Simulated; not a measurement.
# Re (bcc type): a single-point run

The task is a single-point run on Re (bcc type).

Computed with an electronic-structure code (DFT, PBEsol, all-electron LAPW, scalar-relativistic, unless a step's input says otherwise).

### 1 Starting point

It takes space group Im-3m (No. 229, cubic). Conventional cell: a = 2.713 Å, b = 2.713 Å, c = 2.713 Å, α = 90.00°, β = 90.00°, γ = 90.00°. Re (site symmetry m-3m) has 8 Re at 2.35 Å in its first shell of neighbours.

Coordinates:

```
Re
1.0
    -1.35654    1.35654    1.35654
     1.35654   -1.35654    1.35654
     1.35654    1.35654   -1.35654
Re
1
Direct
  0.00000 0.00000 0.00000
```

### 2 The calculation

The input, input.yaml:

```yaml
crystal:
  lattice:
    - [-1.356539183, 1.356539183, 1.356539183]
    - [1.356539183, -1.356539183, 1.356539183]
    - [1.356539183, 1.356539183, -1.356539183]
  atoms:
    - { symbol: Re, position: [0.0, 0.0, 0.0] }
kpoints:
  mp_grid: { grid: [17, 17, 17] }
scf:
  occupations: { method: fermi_dirac, width: 0.1 }
  mixing: { algorithm: anderson, beta: 0.005, ndim: 1 }
  max_iter: 80
hamiltonian:
  xc: pbesol
  pseudopotentials: { kind: all_electron, lapw: { basis_error: 0.001 } }
output:
  forces: true
  stress: true
  eigenvalues: true
  populations: true
```

Run with:

```
$ dft run input.yaml --threads 1 --pin off --max-ram 2048MiB --backend cpu --events-out ev --progress --plain --runs-dir out
```

What happens when this is run?

The run converged and reported no error. It gives a pressure of 335 GPa, which is large; a structure far from rest gives such values too, whatever the setting.

In the input, scf.mixing.algorithm is anderson; scf.mixing.beta is 0.005; scf.mixing.ndim is 1. The risk: mixing too weak. The residual crept for many cycles and then fell at once, which so weak a step can't do by itself: the program changed its mixing. Several mixing settings were changed at once, so this run can't tell how much each is to blame.

The test: delete scf.mixing.algorithm, scf.mixing.beta and scf.mixing.ndim (the default then holds).

Time and hardware: of two timed runs behind this, the shorter needed 19 s of wall time and the longer 85 s, on one thread of Intel Xeon Platinum 8488C (Sapphire Rapids). The hosts were shared, and the program was a development build.
